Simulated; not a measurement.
SiGe as one 4-atom ordering (R-3m) on the diamond lattice (r2SCAN geometry), in the program:

```
Si Ge
1.0
     1.96200    1.13276    6.40034
    -1.96200    1.13276    6.40034
     0.00000   -2.26552    6.40034
Si Ge
2 2
Cartesian
  0.0000 0.0000 8.4260
  0.0000 0.0000 10.7750
  0.0000 0.0000 17.9716
  0.0000 0.0000 1.2294
```

G0W0@PBE with 468 empty bands, a screening cutoff of 180 eV and a 4×4×4 mesh (PAW, contour deformation) gives 0.922 eV over the mesh points, from a PBE gap of 0.412 eV; it sums over 486 bands with 501 plane waves in the screening and a wave cutoff of 420 eV. The G0W0 figures hold for the stated bands, cutoff and mesh and aren't extrapolated. These are computed values for a spin-unpolarised cell that may be hypothetical; none is a measurement.

Q: Estimate the gap with empty bands 908, screening cutoff 260 eV.

A: 0.925 eV (+0.003 eV), from a Kohn-Sham gap of 0.412 eV.

Q: Another run gave a Kohn-Sham gap of 0.412 eV and a G0W0 gap of 0.897 eV, summing over 211 bands with 203 plane waves in the screening and a wave cutoff of 420 eV. What was changed?

A: Empty bands 193, screening cutoff 100 eV. The counts of bands and plane waves show that both rose or fell; the cutoff follows only within a few eV.

The runs are scalar-relativistic, without spin-orbit coupling.

Timing: 3 timed runs behind this (inputs of 4 atoms) took 12 to 37 s of wall time each, on one NVIDIA H100 GPU, with 2 threads of AMD EPYC 7R13 (Zen 3). The hosts were shared, and the program was a development build.
